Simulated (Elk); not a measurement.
## A metal with nuclear charge 42.00 (Mo)

Elk 11.2.3 (with local patches), all-electron APW+lo, PBE, scalar-relativistic bands, R·Kmax = 7.5, lmax = 8, energies extrapolated to zero smearing, Fermi–Dirac smearing of 0.082 eV, spheres of 2.50 bohr, meshes bcc 17×17×17, fcc 16×16×16, hcp 15×15×8; all structures at 16.61 Å³/atom, hcp at c/a = 1.62. For eight real non-magnetic metals such differences agreed with a second LAPW code within 2 meV/atom on the same meshes, but the meshes themselves leave up to 10 meV/atom. N(EF) comes from the interpolated density of states. The volume was set, not relaxed.

Question: Which structure is lowest at this volume?

Answer: bcc, 409 meV/atom below fcc:

```
structure  E − E(bcc, no spin) (meV/atom)  N(EF), interpolated DOS (states/eV/atom)
      bcc                             0.0                                      0.64
      fcc                           408.6                                      1.32
      hcp                           457.9                                      1.68
```

Timing: 3 timed runs behind this took 24 to 50 s of wall time each, on one thread of Intel Xeon Platinum 8488C (Sapphire Rapids). Launch command: `OMP_NUM_THREADS=1 elk`. The hosts were shared, so the times are rough.
